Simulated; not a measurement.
Theory: DFT PBE, scalar-relativistic, plane waves, PAW. All cells share a 420 eV cutoff and Γ-centred k meshes spaced at most about 0.3 Å⁻¹ (about 0.25 or finer for metals, 2π included). No spin polarisation.

All energies are static (0 K, no zero-point motion).

Question: Order these relaxed structures of LiBe₄ by energy, lowest first, with the energy over the lowest of them.
A.

```xyz
10
Lattice="1.8383 1.0614 7.4043 -1.8383 1.0614 7.4043 0.0000 -2.1227 7.4043" Properties=species:S:1:pos:R:3 pbc="T T T"
Li    0.0000    0.0000    1.1713
Li    0.0000    0.0000   21.0416
Be    0.0000    0.0000    5.6815
Be    0.0000    0.0000   16.5314
Be    0.0000    0.0000    7.8280
Be    0.0000    0.0000   14.3849
Be    0.0000    0.0000   12.1963
Be    0.0000    0.0000   10.0165
Be    0.0000    0.0000    3.5181
Be    0.0000    0.0000   18.6948
```

B.

```xyz
5
Lattice="-1.2507 1.2507 7.2225 1.2507 -1.2507 7.2225 1.2507 1.2507 -7.2225" Properties=species:S:1:pos:R:3 pbc="T T T"
Li    0.0000    0.0000    0.0000
Be    0.0000    0.0000    5.4805
Be    0.0000    0.0000   11.4671
Be    0.0000    0.0000    2.9778
Be    0.0000    0.0000    8.9645
```

Answer: A (0 meV/atom), B (17 meV/atom). Forms: A R-3m; B I4/mmm. Counting all near atoms (those within 1.25 times the shortest distance at each site; a plus sign parts nearer from farther groups; a slash parts the counts of unlike sites): A has Li 14, Be 11/14; B has Li 12+2, Be 4+9/8+5. Both come from invented guesses. Even the lowest of the cells shown lies +0.10 eV/atom against the elements.

For metals, differences of a few meV/atom aren't resolved. Cells relaxed within their symmetry can be saddle points. Some structure types and database cells were kept out of the candidates from the start, so a known form may be missing.
